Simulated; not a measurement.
These are results of an electronic-structure code, DFT PBE, scalar-relativistic, plane waves, PAW, not measurements. Settings: cutoff 420 eV, Γ-centred meshes spaced at most about 0.3 Å⁻¹, and about 0.25 Å⁻¹ or finer for metals (2π included), Gaussian smearing. Spin is collinear in cells that carry moments; the others ran without spin or lost their moments.

Temperature and zero-point effects are left out.

**Question.** Order these relaxed structures of CaRu2O4 by energy, lowest first, with the energy over the lowest of them.
A.
(parallel moments up to 0.7 μB)
```
Ca Ru O
1.0
     0.00000    4.46974    4.46974
     4.46974    0.00000    4.46974
     4.46974    4.46974    0.00000
Ca Ru O
2 4 8
Direct
  0.50000 0.50000 0.50000
  0.75000 0.75000 0.75000
  0.12500 0.12500 0.12500
  0.62500 0.12500 0.12500
  0.12500 0.62500 0.12500
  0.12500 0.12500 0.62500
  0.89292 0.32123 0.89292
  0.92877 0.35708 0.35708
  0.89292 0.89292 0.32123
  0.35708 0.92877 0.35708
  0.32123 0.89292 0.89292
  0.35708 0.35708 0.92877
  0.35708 0.35708 0.35708
  0.89292 0.89292 0.89292
```

B.
(no moments)
```
Ca Ru O
1.0
     4.95272    0.00000    0.00000
     0.00000    6.36576    0.00000
    -1.25623    0.00000    5.56850
Ca Ru O
2 4 8
Direct
  0.66617 0.49496 0.00160
  0.33382 0.99496 0.99840
  0.45955 0.48938 0.48601
  0.54045 0.98938 0.51399
  0.97200 0.76080 0.49842
  0.02800 0.26080 0.50158
  0.57061 0.73921 0.28712
  0.62015 0.24661 0.30028
  0.37985 0.74661 0.69972
  0.42939 0.23921 0.71288
  0.14276 0.99712 0.32794
  0.06188 0.52049 0.28707
  0.85724 0.49712 0.67206
  0.93812 0.02049 0.71293
```

C.
(no moments)
```
Ca Ru O
1.0
     4.60295    0.00000    0.00000
     0.00000    3.21628    0.00000
    -0.05413    0.00000    5.73659
Ca Ru O
1 2 4
Cartesian
  -0.0271 0.0000 2.8683
  0.0000 0.0000 0.0000
  2.3015 1.6081 0.0000
  0.5590 1.6081 4.5203
  3.9898 1.6081 1.2163
  2.8750 0.0000 4.5435
  1.6738 0.0000 1.1931
```

**Answer.** B (0 meV/atom), C (69 meV/atom), A (83 meV/atom). Forms: B P2_1; C P2/m; A spinel type, Fd-3m. Counting O atoms around Ca and Ru (those within 1.25 times the shortest such distance or 1.15 times the sum of covalent radii, 1.27 where that leaves under three): B has Ca 6, Ru 6; C has Ca 6, Ru 6; A has Ca 4, Ru 6. Origin: A and C, invented; B, invented, then shaken at random and relaxed again.

The k mesh leaves some 4 meV/atom of noise in the energy of each metallic cell. A magnetic state wasn't ruled out in cells without spin, among them P2/m. The magnetic state reached may not be the lowest. Cells relaxed within their symmetry can be saddle points. Some types were kept out of the candidates beforehand, so the set may lack a known form.
